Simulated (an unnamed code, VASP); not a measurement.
MoS2 in VASP and in the unnamed code

Contents of POSCAR:

```
MoS2
1.0
    3.2341236235      0.0000000000      0.0000000000
   -1.6170618117      2.8008332169      0.0000000000
    0.0000000000      0.0000000000     25.9200000000
S Mo
2 1
Direct
    0.6666666667      0.3333333333      0.2984396365
    0.6666666667      0.3333333333      0.4169642850
    0.3333333333      0.6666666667      0.3577309204
```

INCAR.step1

```
PREC = Accurate ; ENCUT = 520
ISMEAR = 0 ; SIGMA = 0.04
LREAL = False ; LASPH = True
NELM = 100 ; LDIPOL = True
IDIPOL = 3 ; DIPOL = 0.5 0.5 0.358
NBANDS = 20 ; GGA = PE
ALGO = Normal ; EDIFF = 1E-4
LWAVE = True ; LCHARG = False
```

Contents of INCAR.step2:

```
PREC = Accurate ; ENCUT = 520
EDIFF = 1E-6 ; ISMEAR = 0
SIGMA = 0.04 ; LREAL = False
LASPH = True ; NELM = 100
ALGO = Normal ; ISIF = 2
LWAVE = False ; LCHARG = False
LDIPOL = True ; IDIPOL = 3
DIPOL = 0.5 0.5 0.358 ; METAGGA = R2SCAN
LMIXTAU = True ; LUSE_VDW = True
IVDW_NL = 2 ; BPARAM = 11.95
CPARAM = 0.0093 ; NBANDS = 20
ISTART = 1
```

KPOINTS

```
regular mesh
0
Gamma
  12 12 1
```

Input for the unnamed code:

```yaml
crystal:
  lattice:
    - [3.2341236235, 0.0, 0.0]
    - [-1.6170618117, 2.8008332169, 0.0]
    - [0.0, 0.0, 25.92]
  atoms:
    - { symbol: S, position: [0.6666666667, 0.3333333333, 0.2984396365] }
    - { symbol: Mo, position: [0.3333333333, 0.6666666667, 0.3577309204] }
    - { symbol: S, position: [0.6666666667, 0.3333333333, 0.416964285] }
basis:
  ecutwfc: 500
kpoints:
  mp_grid: { grid: [12, 12, 1] }
hamiltonian:
  xc: r2scan
  dispersion: rvv10
  pseudopotentials: { kind: paw, paw: { folder: soft_1 } }
scf:
  occupations: { method: gaussian, width: 0.04 }
  n_extra_bands: 7
  max_iter: 160
output:
  forces: true
  eigenvalues: true
  write_density: true
  write_potential: true
  elf: true
  volumetric_format: npy
efield:
  axis: 3
  dipole_correction: true
```

Alike in both runs: task single point; functional r2SCAN; dispersion rVV10; k mesh 12 × 12 × 1; occupations gaussian, width 0.04 eV; no spin polarisation.

|  | VASP | unnamed code |
| --- | --- | --- |
| version | VASP 6.6.1 | unnamed code |
| potentials or method | VASP PAW PBE potentials, release 64 (S, Mo_sv) | scalar-relativistic, plane waves, PAW |
| plane-wave cutoff (eV) | 520 | 500 |
| valence electrons in the cell | 26 | 26 |

|  | VASP | unnamed code | unnamed code less VASP |
| --- | --- | --- | --- |
| gap on the k mesh at the Fermi level (eV) | 1.32 | 1.30 | -0.014 |
| least direct gap on the mesh (eV) | 1.60 | 1.59 | -0.007 |
| rms of the force components (eV/Å) | 0.013 | 0.010 | -0.0028 |

The functional is the same, so the differences come from potentials, cutoffs and numerics. The unnamed code warned: «xc_potential_rough_in_thin_density».

Caveats: the PAW data sets were made with another functional, which shifts forces and pressure a little (VASP). r2SCAN opens gaps a little over a GGA but as a rule still falls short of measured ones.

How long it took:

|  | VASP | unnamed code |
| --- | --- | --- |
| wall time | not given | 32 s |
| run on | 1 core | 2 threads |
| processor | Intel Xeon Platinum 8488C (Sapphire Rapids) | Intel Xeon Platinum 8259CL (Skylake/Cascade Lake) |
| launch command | `mpirun -np 1 vasp_std > vasp.out` | `dft run input.yaml --threads 2 --pin off --max-ram 5120MiB --backend cpu --events-out ev --progress --plain --runs-dir out` |

Each time is that of a single run on a host shared with other jobs, which can slow it. A time includes anything else that the run computed. The unnamed code was a development build.
